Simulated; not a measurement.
## Exact exchange in KLuS2: computed gaps and pressures at one geometry

```
K Lu S
1.0
     1.97520    1.14038    7.28517
    -1.97520    1.14038    7.28517
     0.00000   -2.28076    7.28517
K Lu S
1 1 2
Direct
  0.50000 0.50000 0.50000
  0.00000 0.00000 0.00000
  0.26648 0.26648 0.26648
  0.73352 0.73352 0.73352
```

All runs: unnamed code, plane waves and PAW, scalar-relativistic (no spin–orbit coupling), 4×4×4 k-mesh, Gaussian smearing of 0.05 eV, no spin polarisation. Semilocal reference PBE: gap 2.29 eV, pressure 1.0 GPa. The hybrids carry no U.

What gap and pressure does PBE0-type hybrid with an exact-exchange fraction of 0.1 give at this geometry?

Gap 2.97 eV, pressure 0.9 GPa.

And the other functionals?


```csv
functional,gap,pressure (GPa),cutoff (eV),core-seconds
PBE0-type hybrid with an exact-exchange fraction of 0.1,2.97 eV,0.9,420,86
HSE06 + D3(BJ),3.30 eV,-2.0,420,94
HSE06,3.30 eV,0.7,420,95
PBE0-type hybrid with an exact-exchange fraction taken as 1/ε∞,3.68 eV,0.7,420,320
HSE06-type hybrid with an exact-exchange fraction of 0.35,3.72 eV,0.6,420,97
PBE0-type hybrid with an exact-exchange fraction of 0.35,4.71 eV,0.5,420,100
PBE0-type hybrid with an exact-exchange fraction of 0.4,5.07 eV,0.4,420,98
```

In the PBE0 form the gap grows almost linearly with the exact-exchange fraction, by 0.70 eV for each tenth. The dielectric-dependent PBE0 form takes the fraction 0.203 = 1/ε∞, that is ε∞ = 4.9. On shared hosts the hybrid runs at the reference's cutoff took roughly 21 to 78 times the core time of the semilocal one on the same mesh, with some more bands.

Caveats: core times come from shared hosts and scatter; gaps are read on a coarse mesh; stress loosely converged; the cell was built on a prototype listed for this compound, which may not be its ambient form.

Hardware used for the timed runs behind this: 4 threads of Arm Neoverse V1. The machines were shared with other jobs. The program was a development build.
